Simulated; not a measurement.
# CoCl2, rutile type, relaxed

Wanted: the geometry at rest of CoCl2, rutile type (a structure type of another compound, with these elements put in), relaxing cell and atoms, and its electronic structure there.

Computed, not measured: unnamed code, DFT, PBE, with U_eff = 3.84 eV on Co d, collinear spin, plane waves, PAW.

## (1) The cell

Symmetry: P4_2/mnm, No. 136, tetragonal system. Conventional cell: a = 5.706 Å, b = 5.706 Å, c = 3.751 Å, α = 90.00°, β = 90.00°, γ = 90.00°. Co (site symmetry mmm) has 6 Cl at 2.45 Å as nearest neighbours. Cl (site symmetry m2m) is surrounded by 3 Co at 2.45 Å.

Structure file:

```
CELL_PARAMETERS angstrom
5.70583 0.00000 0.00000
0.00000 5.70583 0.00000
0.00000 0.00000 3.75073
ATOMIC_POSITIONS crystal
Co 0.00000 0.00000 0.00000
Co 0.50000 0.50000 0.50000
Cl 0.30400 0.30400 0.00000
Cl 0.69600 0.69600 0.00000
Cl 0.80400 0.19600 0.50000
Cl 0.19600 0.80400 0.50000
```

The first density is read from a saved solution for the starting cell.

## (2) The relaxation

input.yaml reads:

```yaml
crystal:
  lattice:
    - [5.70582544, 0.0, 0.0]
    - [0.0, 5.70582544, 0.0]
    - [0.0, 0.0, 3.75073392]
  atoms:
    - { symbol: Co, position: [0.0, 0.0, 0.0], spin: 3.0 }
    - { symbol: Co, position: [0.5, 0.5, 0.5], spin: -3.0 }
    - { symbol: Cl, position: [0.304, 0.304, 0.0] }
    - { symbol: Cl, position: [0.696, 0.696, 0.0] }
    - { symbol: Cl, position: [0.804, 0.196, 0.5] }
    - { symbol: Cl, position: [0.196, 0.804, 0.5] }
kpoints:
  mp_grid: { grid: [4, 4, 6], shift: [0, 0, 0] }
magnetization:
  spin_polarized: true
scf:
  occupations: { method: gaussian, width: 0.0666 }
  lower_state_search: "off"
hamiltonian:
  pseudopotentials: { kind: paw }
  xc: pbe
  hubbard:
    sites: [{ species: Co, l: d, u_eff: 3.84 }]
    projectors: all-electron-ortho-atomic
basis:
  ecutwfc: 420
  fft_grid_basis: typed
relax:
  max_steps: 60
  cell: { p_target: 0.0 }
output:
  forces: true
  stress: true
  eigenvalues: true
  bader: true
  populations: true
  elf: true
  write_potential: true
  volumetric_format: npy
  dos:
    e_range: [-12, 8]
    de: 0.05
    projected: { site_lists: { Cl: [Cl], Co: [Co] } }
  write_density: true
checkpoint:
  read: saved_state
```

Started as:

```console
$ dft run input.yaml --threads 2 --pin off --max-ram 4096MiB --backend cpu --events-out ev --progress --plain --runs-dir out
```

Standard output:

```text
Warning: checkpoint.read: basis.xc_grid differs: saved 1, current 2 (points along each axis for each point of the dense box; where the key is left out runs that use forces, runs that use the stress, dielectric runs by a finite field, finite-displacement phonons, runs of phonons.displacement_patterns under a GGA or a meta-GGA, phonons by method: dfpt, dielectric runs by the response, runs on support functions, runs on PAW files under a meta-GGA or a hybrid on one, runs at kind: all_electron or under a hybrid on a GGA, runs under a text's formulas of a gradient, and runs on PAW files that evaluate rPW86 or Becke's exchange or LYP's correlation can take a finer level, which can go by the root key accuracy; a number is taken as typed: the saved number, typed, holds this deck to the state's level, where the deck is accepted there); the SCF iterates at this deck's level from the saved density; a trajectory continued from that state goes on on another energy surface; basis.xc_grid: 1, typed and accepted, keeps it on the saved one
Warning: RAYON_NUM_THREADS=2 ignored (pool sized by the plan → 2); use --threads N
Co: projections on atomic orbitals take those of the free atom [Ne] 3s2 3p6 3d7 4s2, of charge +0.00 (hamiltonian.pseudopotentials.projection_atoms); the dataset's partial waves leave at most 1.4e-6 of an orbital's norm unspanned inside its sphere
Cl: projections on atomic orbitals take those of the free atom [Ne] 3s2 3p5, of charge +0.00 (hamiltonian.pseudopotentials.projection_atoms); the dataset's partial waves leave at most 2.1e-7 of an orbital's norm unspanned inside its sphere
Engine: dft, aarch64-unknown-linux-gnu
Pseudopotentials: kind: paw
Pseudopotential: Co, paw, valence charge 17, recommended cutoff 420 eV (normal), Co.paw
Pseudopotential: Cl, paw, valence charge 7, recommended cutoff 420 eV (normal), Cl.paw
Functional definition: PBE
  parameter kappa = 0.804
  parameter beta = 0.06672455060314922
  exchange = pbe_x(kappa = kappa, mu = beta*pi^2/3)
  correlation = pbe_c(beta = beta)
Crystal: 6 atoms, lattice volume = 122.111 Å³
Basis set: ecut = 420 eV, 2393 PW (Γ), exchange–correlation on 80×80×54 points (8 copies of the dense FFT grid, shifted against one another)
Bands: 41, of which v1, the nominal top of the filled ones, is band 31 counted from 1 (30 counted from 0)
Symmetry: 8 space group operations
Space group: Cmmm (ITA 65), of the structure as read, at distance tolerance 5.0e-5 Å
Magnetic group: BNS 136.498 (UNI 1158), of the structure as read, at distance tolerance 5.0e-5 Å
k-points: 28 of 96
Non-local potential: Co, projectors of the file, l = 0: 3, l = 1: 2, l = 2: 3, l = 3: 1
Non-local potential: Cl, projectors of the file, l = 0: 2, l = 1: 2, l = 2: 2
PAW form: soft (Blöchl's): semilocal exchange-correlation on the pseudo side does not see the compensation charge
PAW one-centre angular grid: Co, 590 points (default); XC on 64 Gauss nodes
PAW one-centre angular grid: Cl, 110 points (default); XC on 64 Gauss nodes
Initial density: read from a saved state, or passed on in memory by an earlier SCF of this step, an earlier step, the calling program or the single point that the run made first
Starting moments: Σ|m| = 6 μB on 2 of 6 sites; this step starts from the density that it was given
Initial wavefunctions: pseudopotential atomic-orbital guess
Functional: x = pbe(κ = 0.804, μ = 0.2195149727645171), c = pbe(β = 0.06672455060314922)
iter 1 solved again at ethr=5.03e-5 eV; its pass at ethr=3.10e-3 eV (dr2=3.12e-2 eV) is discarded
SCF iter   1: F=—  HF=-14570.945352 eV  |F-HF|=—  |Δ(HF+E_count)|=         —  Δρ=1.38e-2 (↑1.38e-2 ↓1.38e-2)  dr2=3.08e-2  dr2_m=1.02e-1  M=0.000 μB ∫|m|=5.668 μB  β_m=1.00  ethr=5.03e-5  ⟨swp⟩=2.4  Hψ=13497  notcnv=0
preconditioner: auto → Resta (q_TF=auto, 2.437 Å⁻¹)  ε∞=5.1  [insulator: Δε(μ)=2.641 eV  Ē_g=11.214 eV  σ=0.067 eV  W_gap=1.00  n_scr=30 (ndim 8)  ℏωp=22.8 eV  f_vac=0.065  D(μ)=0.00/eV (n_scr^D=0)  ε∞_Penn≈5.1]
spin=Collinear: Resta preconditioning applied to the charge; magnetization (m = ρ↑ − ρ↓) channel mixes plain (no charge-response kernel on spin).
SCF iter   2: F=—  HF=-14571.615010 eV  |F-HF|=—  |Δ(HF+E_count)|=   6.70e-1  Δρ=7.09e-3 (↑7.07e-3 ↓7.09e-3)  dr2=1.44e-2  dr2_m=6.04e-4  M=0.000 μB ∫|m|=5.666 μB  β_m=1.00  ethr=4.97e-5  ⟨swp⟩=3.2  Hψ=4641  notcnv=0  defer=3
SCF iter   3: F=—  HF=-14571.862203 eV  |F-HF|=—  |Δ(HF+E_count)|=   2.47e-1  Δρ=1.97e-3 (↑1.96e-3 ↓1.97e-3)  dr2=1.18e-3  dr2_m=4.76e-5  M=0.000 μB ∫|m|=5.666 μB  β_m=1.00  ethr=2.33e-5  ⟨swp⟩=2.0  Hψ=4141  notcnv=0  defer=18
SCF iter   4: F=—  HF=-14571.898693 eV  |F-HF|=—  |Δ(HF+E_count)|=   3.65e-2  Δρ=2.02e-4 (↑2.02e-4 ↓2.02e-4)  dr2=8.70e-5  dr2_m=1.50e-6  M=0.000 μB ∫|m|=5.666 μB  β_m=1.00  ethr=1.90e-6  ⟨swp⟩=2.0  Hψ=4105  notcnv=0  defer=23
SCF iter   5: F=—  HF=-14571.898995 eV  |F-HF|=—  |Δ(HF+E_count)|=   3.02e-4  Δρ=8.75e-5 (↑8.72e-5 ↓8.75e-5)  dr2=1.33e-5  dr2_m=5.46e-7  M=0.000 μB ∫|m|=5.666 μB  β_m=0.30  ethr=1.40e-7  ⟨swp⟩=2.0  Hψ=3318  notcnv=0  defer=23
Mixer restart at iter 5: flushing history
spin-set hold released at iteration 5 (site moments contracting): the magnetisation degrees of freedom join the quasi-Newton model from the next iteration; the mixer history was flushed
SCF iter   6: F=—  HF=-14571.899011 eV  |F-HF|=—  |Δ(HF+E_count)|=   1.61e-5  Δρ=5.99e-5 (↑5.98e-5 ↓5.99e-5)  dr2=6.16e-6  dr2_m=2.06e-7  M=0.000 μB ∫|m|=5.666 μB  β_m=0.60  ethr=2.14e-8  ⟨swp⟩=1.0  Hψ=2272  notcnv=0  defer=23
SCF iter   7: F=—  HF=-14571.899031 eV  |F-HF|=—  |Δ(HF+E_count)|=   1.98e-5  Δρ=1.93e-5 (↑1.90e-5 ↓1.93e-5)  dr2=1.07e-6  dr2_m=1.49e-8  M=0.000 μB ∫|m|=5.666 μB  β_m=0.56  ethr=9.94e-9  ⟨swp⟩=2.0  Hψ=3543  notcnv=0  defer=23
SCF iter   8: F=—  HF=-14571.899032 eV  |F-HF|=—  |Δ(HF+E_count)|=   8.76e-7  Δρ=6.97e-6 (↑6.70e-6 ↓6.97e-6)  dr2=1.28e-7  dr2_m=1.46e-8  M=0.000 μB ∫|m|=5.666 μB  β_m=0.78  ethr=1.72e-9  ⟨swp⟩=2.0  Hψ=3994  notcnv=0  defer=23
iter 9 did not close the SCF: its close was put off until two iterations running show no level that it waits for move by more than its bar (scf_convergence_deferred on its scf_iter line)
SCF iter   9: F=-14571.899032 eV  HF=-14571.899032 eV  |F-HF|=9.65e-9  |Δ(HF+E_count)|=   2.08e-7  Δρ=1.98e-6 (↑1.64e-6 ↓1.98e-6)  dr2=1.23e-8  dr2_m=4.84e-10  M=0.000 μB ∫|m|=5.666 μB  β_m=0.82  ethr=1.61e-10  ⟨swp⟩=9.0  Hψ=13430  notcnv=0
iter 10 did not close the SCF: its close was put off until two iterations running show no level that it waits for move by more than its bar (scf_convergence_deferred on its scf_iter line)
SCF iter  10: F=-14571.899032 eV  HF=-14571.899032 eV  |F-HF|=9.46e-11  |Δ(HF+E_count)|=   1.48e-8  Δρ=9.62e-7 (↑9.28e-7 ↓9.62e-7)  dr2=1.95e-9  dr2_m=2.59e-10  M=0.000 μB ∫|m|=5.666 μB  β_m=0.91  ethr=1.98e-11  ⟨swp⟩=5.0  Hψ=11903  notcnv=0
SCF iter  11: F=-14571.899032 eV  HF=-14571.899032 eV  |F-HF|=1.91e-9  |Δ(HF+E_count)|=   1.39e-9  Δρ=8.87e-7 (↑7.65e-7 ↓8.87e-7)  dr2=1.83e-9  dr2_m=4.82e-11  M=0.000 μB ∫|m|=5.666 μB  ethr=3.15e-12  ⟨swp⟩=4.2  Hψ=11422  notcnv=0
SCF 1 converged in 11 iterations: F = -14571.899032 eV  dr2 = 1.83e-9
relax step   1: F+E_penalty+E_count = -14571.89903186 eV  Δ(F+E_penalty+E_count) = +0.000e0 eV  max|allowed force component| = 1.981e-2 eV/Å  Δτ_max = 0.0000 Å  P = +1.517 GPa  Ω = 122.111 Å³  (11 SCF iters, dr2 threshold 1.00e-7 eV, accepted)
Crystal: 6 atoms, lattice volume = 124.418 Å³
Basis set: ecut = 420 eV, 2441 PW (Γ), exchange–correlation on 80×80×54 points (8 copies of the dense FFT grid, shifted against one another)
Initial density: handed on by an earlier stage of this run
Initial wavefunctions: those handed on with the density
iter 1 solved again at ethr=2.33e-5 eV; its pass at ethr=3.10e-3 eV (dr2=1.45e-2 eV) is discarded
SCF iter   1: F=—  HF=-14571.920696 eV  |F-HF|=—  |Δ(HF+E_count)|=         —  Δρ=1.88e-3 (↑1.88e-3 ↓1.88e-3)  dr2=1.41e-2  dr2_m=1.06e-3  M=0.000 μB ∫|m|=5.694 μB  β_m=0.30  ethr=2.33e-5  ⟨swp⟩=1.7  Hψ=10383  notcnv=0
preconditioner: auto → Resta (q_TF=auto, 2.429 Å⁻¹)  ε∞=5.1  [insulator: Δε(μ)=2.716 eV  Ē_g=11.204 eV  σ=0.067 eV  W_gap=1.00  n_scr=30 (ndim 8)  ℏωp=22.6 eV  f_vac=0.076  D(μ)=0.00/eV (n_scr^D=0)  ε∞_Penn≈5.1]
spin=Collinear: Resta preconditioning applied to the charge; magnetization (m = ρ↑ − ρ↓) channel mixes plain (no charge-response kernel on spin).
SCF iter   2: F=—  HF=-14571.918907 eV  |F-HF|=—  |Δ(HF+E_count)|=   1.79e-3  Δρ=9.43e-4 (↑9.42e-4 ↓9.43e-4)  dr2=3.00e-3  dr2_m=4.15e-4  M=0.000 μB ∫|m|=5.687 μB  β_m=0.39  ethr=2.28e-5  ⟨swp⟩=2.0  Hψ=3370  notcnv=0
SCF iter   3: F=—  HF=-14571.918685 eV  |F-HF|=—  |Δ(HF+E_count)|=   2.22e-4  Δρ=4.71e-4 (↑4.71e-4 ↓4.71e-4)  dr2=7.96e-4  dr2_m=7.87e-5  M=0.000 μB ∫|m|=5.684 μB  β_m=0.54  ethr=4.83e-6  ⟨swp⟩=1.0  Hψ=2296  notcnv=0
SCF iter   4: F=—  HF=-14571.918671 eV  |F-HF|=—  |Δ(HF+E_count)|=   1.44e-5  Δρ=1.98e-4 (↑1.98e-4 ↓1.98e-4)  dr2=1.07e-4  dr2_m=7.43e-6  M=0.000 μB ∫|m|=5.680 μB  β_m=0.77  ethr=1.28e-6  ⟨swp⟩=2.1  Hψ=3232  notcnv=0
SCF iter   5: F=—  HF=-14571.918701 eV  |F-HF|=—  |Δ(HF+E_count)|=   2.98e-5  Δρ=4.22e-5 (↑4.21e-5 ↓4.22e-5)  dr2=5.58e-6  dr2_m=5.02e-7  M=0.000 μB ∫|m|=5.680 μB  β_m=0.89  ethr=1.73e-7  ⟨swp⟩=2.0  Hψ=4032  notcnv=0
SCF iter   6: F=—  HF=-14571.918705 eV  |F-HF|=—  |Δ(HF+E_count)|=   4.48e-6  Δρ=1.98e-5 (↑1.97e-5 ↓1.98e-5)  dr2=6.70e-7  dr2_m=1.58e-7  M=0.000 μB ∫|m|=5.680 μB  β_m=0.94  ethr=9.00e-9  ⟨swp⟩=2.0  Hψ=3294  notcnv=0
SCF iter   7: F=-14571.918706 eV  HF=-14571.918706 eV  |F-HF|=5.51e-8  |Δ(HF+E_count)|=   1.08e-6  Δρ=8.28e-6 (↑7.98e-6 ↓8.28e-6)  dr2=2.02e-7  dr2_m=1.37e-8  M=0.000 μB ∫|m|=5.680 μB  ethr=9.68e-10  ⟨swp⟩=10.0  Hψ=16005  notcnv=0
SCF 2 converged in 7 iterations: F = -14571.918706 eV  dr2 = 2.02e-7
relax step   2: F+E_penalty+E_count = -14571.91870602 eV  Δ(F+E_penalty+E_count) = -1.967e-2 eV  max|allowed force component| = 8.352e-2 eV/Å  Δτ_max = 0.0078 Å  P = +0.491 GPa  Ω = 124.418 Å³  energy of the carried Pulay correction = -6.634e-4 eV  (7 SCF iters, dr2 threshold 6.00e-7 eV, accepted)
Crystal: 6 atoms, lattice volume = 126.278 Å³
Basis set: ecut = 420 eV, 2449 PW (Γ), exchange–correlation on 80×80×54 points (8 copies of the dense FFT grid, shifted against one another)
iter 1 solved again at ethr=1.16e-5 eV; its pass at ethr=3.10e-3 eV (dr2=7.19e-3 eV) is discarded
SCF iter   1: F=—  HF=-14571.928698 eV  |F-HF|=—  |Δ(HF+E_count)|=         —  Δρ=1.30e-3 (↑1.30e-3 ↓1.30e-3)  dr2=6.93e-3  dr2_m=4.74e-4  M=0.000 μB ∫|m|=5.704 μB  β_m=0.30  ethr=1.16e-5  ⟨swp⟩=2.1  Hψ=10144  notcnv=0
preconditioner: auto → Resta (q_TF=auto, 2.423 Å⁻¹)  ε∞=5.0  [insulator: Δε(μ)=2.678 eV  Ē_g=11.153 eV  σ=0.067 eV  W_gap=1.00  n_scr=38 (ndim 8)  ℏωp=22.4 eV  f_vac=0.080  D(μ)=0.00/eV (n_scr^D=0)  ε∞_Penn≈5.0]
spin=Collinear: Resta preconditioning applied to the charge; magnetization (m = ρ↑ − ρ↓) channel mixes plain (no charge-response kernel on spin).
```

(Part 1 of 2 ends here.)

Timing: the run behind this (6 atoms in its input) needed 1.9 min (wall time) on 2 threads of Arm Neoverse V1. The host was shared with other jobs. The program was a development build.
